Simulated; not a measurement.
# Ge single point

input.yaml

```yaml
crystal:
  lattice:
    - [-0.00460774, 3.65596148, 0.00404309]
    - [3.64565094, -0.00460774, 0.00151679]
    - [1.81933092, 1.82250339, -2.88165312]
  atoms:
    - { symbol: Ge, position: [0.454329, 0.425141, 0.158725] }
    - { symbol: Ge, position: [0.94622, 0.996432, 0.997431] }
kpoints:
  mp_grid: { grid: [6, 6, 6], shift: [0.0, 0.5, 0.0] }
magnetization:
  spin_polarized: false
scf:
  occupations: { method: methfessel_paxton, width: 0.0256 }
  lower_state_search: "off"
  max_iter: 200
hamiltonian:
  pseudopotentials: { kind: paw }
  xc: r2scan
basis:
  ecutwfc: 500
  fft_grid_basis: typed
output:
  forces: true
  stress: true
  eigenvalues: true
  bader: true
  populations: true
  elf: true
  write_potential: true
  volumetric_format: npy
  dos:
    e_range: [-12, 8]
    de: 0.05
    projected: { site_lists: { Ge: [Ge] } }
checkpoint:
  read: saved_state
```

The run starts from an earlier solution of this cell. 

Output (shortened):

```
SCF iter   1: F=—  Δρ=7.65e-4  dr2=8.55e-5  dr2_τ=9.16e-5
SCF iter   2: F=—  S|Δr|=    0.00e0  Δρ=4.49e-4  dr2=3.81e-5  dr2_τ=1.52e-6
SCF iter   3: F=—  S|Δr|=    0.00e0  Δρ=8.43e-5  dr2=1.71e-6  dr2_τ=8.56e-8
SCF iter   4: F=—  S|Δr|=    0.00e0  Δρ=2.98e-5  dr2=2.64e-7  dr2_τ=6.58e-9
SCF iter   5: F=-8604.8776 eV  S|Δr|=    0.00e0  Δρ=1.05e-5  dr2=2.99e-8  dr2_τ=1.87e-9
Free energy (F): -8604.8776 eV
Harris-Foulkes:  -8604.8776 eV  (|F-HF|=2.47e-8)
Internal energy: -8604.8775 eV  (E = F + TS)
E sigma→0 (E₀):  -8604.8775 eV
Entropy (-TS):    0.0000 eV (-0.044 meV/atom)
Fermi energy:    10.1801 eV
Step filling:    the computed levels leave a gap of 0.0161 eV = 0.6 smearing widths at the electron count; against every level under it full and every level over it empty, smearing changes F+E_penalty+E_count by -0.012 meV and its σ→0 estimate by +9.62e-3 meV
--- Forces (eV/Å), atoms counted from 1 ---
  atom   1  Ge    -0.2174    -1.0620    -0.1394
  atom   2  Ge     0.2174     1.0620     0.1394
--- Stress (GPa, compression-positive) ---
       11.1189       1.3341      -0.0490
        1.3341       2.1465       0.9818
       -0.0490       0.9818       7.7523
  P = ⅓ Tr σ = 7.0059 GPa (70.059 kbar)
--- Löwdin populations: 2 sites ---
  site symbol       q [e]
     0     Ge     13.9757
     1     Ge     13.9757
  spilling = 0.0017 (of n_electrons = 28.0000)
--- Bader charges: 2 sites ---
  site symbol  charge [e]  shift [e]
     0     Ge      0.0000     0.0000
     1     Ge      0.0000     0.0000
```

Total energies depend on the potentials used, so only differences within one code and one set of settings carry meaning.

Origin: a known structure type with other elements, at an estimated volume, so it need not be a known compound. Caveats: the k mesh is coarse if the cell is a metal.

The run behind this (2 atoms in its input) needed 51 s of wall time on one thread (processor not recorded). The program was a development build.
